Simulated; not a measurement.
input.yaml

```yaml
crystal:
  lattice:
    - [-4.1388930417, 4.1284814527, 2.2386376212]
    - [4.1284814527, -4.1388930417, 2.2386376212]
    - [4.1628863894, 4.1628863894, -2.2577064656]
  atoms:
    - { symbol: K, position: [0.9997765354, 0.0002234646, 1.0] }
    - { symbol: K, position: [0.7502234646, 0.2497765354, 0.5] }
hamiltonian:
  xc: pbe
  pseudopotentials:
    kind: paw
    paw:
      K: "pseudopotentials/K.paw"
basis:
  ecutwfc: 420
  fft_grid_basis: typed
kpoints:
  mp_grid: { grid: [13, 13, 9], shift: [0, 0, 0] }
magnetization:
  spin_polarized: false
scf:
  occupations: { method: fermi_dirac, width: 0.1 }
```

and its output:

```
Engine: dft, x86_64-unknown-linux-gnu
Pseudopotentials: kind: paw
Pseudopotential: K, paw, valence charge 9, recommended cutoff 420 eV (normal) 
Functional definition: PBE
  parameter kappa = 0.804
  parameter beta = 0.06672455060314922
  exchange = pbe_x(kappa = kappa, mu = beta*pi^2/3)
  correlation = pbe_c(beta = beta)
Crystal: 2 atoms, lattice volume = 153.896 Å³
Basis set: ecut = 420 eV, 3015 PW (Γ)
Bands: 13, of which v1, the nominal top of the filled ones, is band 9 counted from 1 (8 counted from 0)
Symmetry: 4 space group operations
Space group: C2/c (ITA 15), of the structure as read, at distance tolerance 5.4e-5 Å
k-points: 413 of 1521
Non-local potential: K, projectors of the file, l = 0: 3, l = 1: 2, l = 2: 2
PAW form: soft (Blöchl's): semilocal exchange-correlation on the pseudo side does not see the compensation charge
PAW one-centre angular grid: K, 110 points (default); XC on 64 Gauss nodes
Initial density: superposition of atomic densities (neutral atoms: chi_scale 0, normalization atom), corrected by the library's trained network
Initial wavefunctions: pseudopotential atomic-orbital guess
Functional: x = pbe(κ = 0.804, μ = 0.2195149727645171), c = pbe(β = 0.06672455060314922)
SCF iter   1: F=—  HF=-3075.466319 eV  |F-HF|=—  |Δ(HF+E_count)|=         —  Δρ=4.55e-4  dr2=4.97e-4  ethr=1.77e-3  ⟨swp⟩=6.1  Hψ=34760  notcnv=0
SCF iter   2: F=—  HF=-3075.465733 eV  |F-HF|=—  |Δ(HF+E_count)|=   5.86e-4  Δρ=3.25e-4  dr2=3.38e-4  ethr=2.76e-6  ⟨swp⟩=2.0  Hψ=11903  notcnv=0
SCF iter   3: F=—  HF=-3075.466046 eV  |F-HF|=—  |Δ(HF+E_count)|=   3.13e-4  Δρ=2.18e-4  dr2=9.65e-5  ethr=1.88e-6  ⟨swp⟩=2.0  Hψ=8421  notcnv=0
SCF iter   4: F=—  HF=-3075.466055 eV  |F-HF|=—  |Δ(HF+E_count)|=   8.92e-6  Δρ=1.58e-4  dr2=4.34e-5  ethr=5.36e-7  ⟨swp⟩=1.8  Hψ=5827  notcnv=0
SCF iter   5: F=—  HF=-3075.466057 eV  |F-HF|=—  |Δ(HF+E_count)|=   2.41e-6  Δρ=8.42e-5  dr2=7.02e-6  ethr=2.41e-7  ⟨swp⟩=2.0  Hψ=9137  notcnv=0
SCF iter   6: F=—  HF=-3075.466055 eV  |F-HF|=—  |Δ(HF+E_count)|=   2.01e-6  Δρ=1.31e-5  dr2=2.11e-7  ethr=3.90e-8  ⟨swp⟩=2.2  Hψ=8491  notcnv=0
SCF iter   7: F=-3075.466055 eV  HF=-3075.466055 eV  |F-HF|=3.41e-10  |Δ(HF+E_count)|=   3.35e-8  Δρ=2.12e-6  dr2=9.71e-9  ethr=5.56e-10  ⟨swp⟩=2.0  Hψ=10780  notcnv=0
SCF 1 converged in 7 iterations: F = -3075.466055 eV  dr2 = 9.71e-9
SCF converged after 7 iterations
Free energy (F): -3075.466055 eV
Harris-Foulkes:  -3075.466055 eV  (|F-HF|=3.41e-10)
Internal energy: -3075.414238 eV  (E = F + TS)
E sigma→0 (E₀):  -3075.440146 eV
Entropy (-TS):   -0.051817 eV (-25.909 meV/atom)
Fermi energy:    1.599358 eV
--- Per-component energies (eV) ---
  E_band       = -290.680637
  E_kinetic    = 504.275287
  E_local      = -1544.239814  (includes V_loc(G=0)·N_el)
  E_nonlocal   = 25.890217
  E_hartree    = 553.571542
  E_xc         = -267.425110
  E_vxc        = -325.959228  (∫ρ·V_xc dr)
  E_paw        = -1563.695589  (= ΣΔE_a)
  E_vpaw       = -57.793545  (= ΣTr[D̂ρ^β])
  E_aug_tail   = -0.000007  (compensation charges beyond the density's cutoff)
  E_ewald      = -783.790763
  E_smearing   = -0.051817  (= −TS)
  E_closure    = 0.000000  (closes the sum)
  Σ components = -3075.466055   (vs F -3075.466055, Δ=0.00e0)
```

Command:

```sh
dft run input.yaml --threads 1 --pin off --max-ram 3584MiB --backend cpu --events-out ev --progress --plain --runs-dir out
```

On 1 thread of Intel(R) Xeon(R) Platinum 8259CL CPU @ 2.50GHz (Skylake/Cascade Lake) (shared host) this took about 36 s of wall time and 36 s of CPU time.
